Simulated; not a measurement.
## Two states of MnCl₂

```xyz
6
Lattice="3.7952 0.0000 0.0000 0.0000 3.3270 0.0000 0.0000 0.0000 10.9572" Properties=species:S:1:pos:R:3 pbc="T T T"
Mn    0.0000    1.6635    0.0000
Mn    1.8976    0.0000    5.4786
Cl    0.6566    0.0000    1.4463
Cl    1.2410    1.6635    6.9249
Cl    2.5541    1.6635    4.0322
Cl    3.1386    0.0000    9.5108
```

Method: PBE, with U_eff = 5.54 eV on Mn d (all-electron-ortho-atomic projectors); PAW, plane waves to 420 eV, 5×5×2 Γ-centred mesh, fermi-dirac occupations (width 0.1 eV), atoms fixed.

State A: Mn1 along (0.00, 0.00, 1.00), Mn2 along (0.00, 0.00, 1.00) (spinors with spin-orbit coupling). State B: Mn1 along (0.05, 0.00, 1.00), Mn2 along (0.00, 0.00, -1.00) (spinors with spin-orbit coupling).

**Question.** Which state is lower, and how do they differ?

**Answer.** They are level within 1 meV an atom.

| state | free energy (meV/atom) | largest moment in a small sphere (μB) | net moment (μB/cell) | gap on mesh (eV) | pressure (GPa) | largest force (eV/Å) |
| --- | --- | --- | --- | --- | --- | --- |
| A | 0.5 | 4.25 | 9.99 | 2.34 | 12.0 | 1.80 |
| B | 0.0 | 4.25 | 0.23 | 2.52 | 12.0 | 1.80 |

Origin: a known structure type with other elements, at an estimated volume, so it need not be a known compound. Caveats: atoms or cell far from equilibrium; the SCF threshold is loose for a stress; an odd or shifted mesh can miss the band edges, so this level's true gap may be smaller.

Time and hardware: of two timed runs behind this (inputs of 6 atoms), the shorter took 32 s of wall time and the longer 50 s, on 2 threads of AMD EPYC 9R45 (Zen 5). Launch command: `dft run input.yaml --threads 2 --pin off --max-ram 5120MiB --backend cpu --events-out ev --progress --plain --runs-dir out`. The hosts were shared, and the program was a development build.
